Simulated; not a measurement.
A plane-wave DFT run (scalar-relativistic PAW potentials unless the input names others): input and command.

```yaml
crystal:
  lattice:
    - [3.1735929366, 1.8322747363, 2.6980431049]
    - [-3.1735929366, 1.8322747363, 2.6980431049]
    - [0.0, -3.6645494725, 2.6980431049]
  atoms:
    - { symbol: I, position: [0.0, 0.0, 0.0], spin: 2.0 }
    - { symbol: F, position: [0.5, 0.0, 0.0] }
    - { symbol: F, position: [0.0, 0.5, 0.0] }
    - { symbol: F, position: [0.0, 0.0, 0.5] }
basis:
  ecutwfc: 420
kpoints:
  mp_grid: { grid: [12, 12, 12] }
hamiltonian:
  xc: pbe
scf:
  occupations: { method: gaussian, width: 0.1 }
  max_iter: 100
output:
  forces: true
  eigenvalues: true
  stress: true
```

```bash
dft run input.yaml --threads 1 --pin off --max-ram 2560MiB --backend cpu --events-out ev --progress --plain --runs-dir out
```

Question: Will this input run?

Answer: The program refuses it, because of a moment without spin polarisation (crystal.atoms[0].spin: not typed → 2.0). Without that key it is accepted.

Abridged log:
```
Error: inconsistent input (magnetization.spin_polarized): false but per-atom `spin:`, `per_species`, `initial_magnetization`, `magnetic_field`, or `spin_locking` is set
```